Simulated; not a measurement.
NbW: the effect of functional

Crystal: NbW.

```
Nb W
1.0
     0.00000    2.67934    2.67934
     2.67934    0.00000    2.67934
     2.67934    2.67934    0.00000
Nb W
1 1
Direct
  0.00000 0.00000 0.00000
  0.50000 0.50000 0.50000
```

The cell was built by a generator and needn't be a form met in nature.

Alike in all runs:

* Program: an electronic-structure code
* Task: projected density of states
* Potentials or basis: built-in PAW
* k mesh: 5 × 5 × 5
* Occupations: fermi-dirac, width 0.05 eV
* Spin: no spin polarisation

```csv
functional,cutoff,pressure (GPa)
LDA,420 eV (not typed: the program's choice for these potentials),-10.6
PBE,420 eV (not typed: the program's choice for these potentials),-0.8
PBEsol,420 eV (not typed: the program's choice for these potentials),-6.8
RPBE,420 eV (not typed: the program's choice for these potentials),2.0
revPBE,420 eV (not typed: the program's choice for these potentials),1.2
BLYP,420 eV (not typed: the program's choice for these potentials),6.0
r2SCAN,500 eV (not typed: the program's choice for these potentials),-3.1
HSE06,420 eV (not typed: the program's choice for these potentials),-5.1
PBE0,420 eV (not typed: the program's choice for these potentials),-5.0
r2SCAN0,500 eV (not typed: the program's choice for these potentials),?
```

Question: What does the run with functional r2SCAN0 give?

Answer: Pressure -6.1 GPa.

Caveats: all runs use coarse meshes; the PAW data sets come from PBE, with cores solved anew for the run's functional, which leaves a small shift of forces and pressure (some runs); the thresholds are loose for stress (some runs).

Time and hardware: 10 timed runs behind this (inputs of 2 atoms) needed 1.4 to 39 s of wall time each (median 1.8 s), on 2 threads of Intel Xeon Platinum 8259CL (Skylake/Cascade Lake). Launch command: `dft run input.yaml --threads 2 --pin off --max-ram 5632MiB --backend cpu --events-out ev --progress --plain --runs-dir out`. The hosts were shared, so the times are rough. The program was a development build.
